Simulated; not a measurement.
All numbers below come from an electronic-structure code, DFT PBE, scalar-relativistic, plane waves, PAW. All cells share a 420 eV cutoff and Γ-centred k meshes spaced at most about 0.3 Å⁻¹ (about 0.25 or finer for metals, 2π included). Spin is collinear in cells that carry moments; the others ran without spin or lost their moments.

Temperature and zero-point effects are left out.

Two relaxed structures of InCo3N4:

A. (parallel moments up to 0.4 μB) Space group P4/mmm (No. 123), tetragonal, a = 2.716 Å, c = 14.688 Å. Around In lie 4 In at 2.72 Å and 2 Co at 2.83 Å; Co on a site of symmetry 4mm has 4 N at 1.92 Å, 4 Co at 2.72 Å and 1 In at 2.83 Å; Co on a site of symmetry 4/mmm has 8 N at 2.03 Å; around N on its first site lie 4 Co at 1.92 Å; around N on its second site lie 1 N at 1.31 Å and 4 Co at 2.03 Å.

B. (no moments) Space group P4/mmm (No. 123), tetragonal, a = 5.043 Å, c = 4.682 Å. In is surrounded by 4 Co at 2.52 Å; around Co on a site of symmetry mmm lie 2 N at 1.76 Å, 2 Co at 2.52 Å and 2 In at 2.52 Å; around Co on a site of symmetry 4/mmm lie 4 Co at 2.52 Å; N has 1 N at 1.15 Å and 1 Co at 1.76 Å.

Question: Which would you expect to be lower, and how large is the difference?

Answer: B is lower, by 224 meV/atom. A has space group P4/mmm (No. 123), 13.5 Å³/atom and no gap on its mesh; B has space group P4/mmm (No. 123), 14.9 Å³/atom and no gap. Counting N atoms around Co and In (those within 1.25 times the shortest such distance or 1.15 times the sum of covalent radii; the shortest distance is added where it is long for a bond; a slash parts the counts of unlike sites), A has In 8 from 3.4 Å, Co 4/8 and B has In 8 from 3.1 Å, Co 2/8 from 3.1 Å. A and B both hold N–N pairs. Their magnetic states differ too. Even the lower one lies +0.50 eV/atom against the reference forms of the elements (uncorrected), so neither is stable at this level. Both come from invented guesses. The lowest form computed is the arrangement of B with parallel moments up to 0.8 μB (P4/mmm), 122 meV/atom below it.

Weakly bound directions are ill-defined at this level, which has no dispersion term (P4/mmm at 13.5 Å³/atom), and this can change margins and order among such cells. Another magnetic order may lie lower. Cells relaxed within their symmetry can be saddle points. Some candidate types were left out of the draw beforehand, so a known form may be missing.
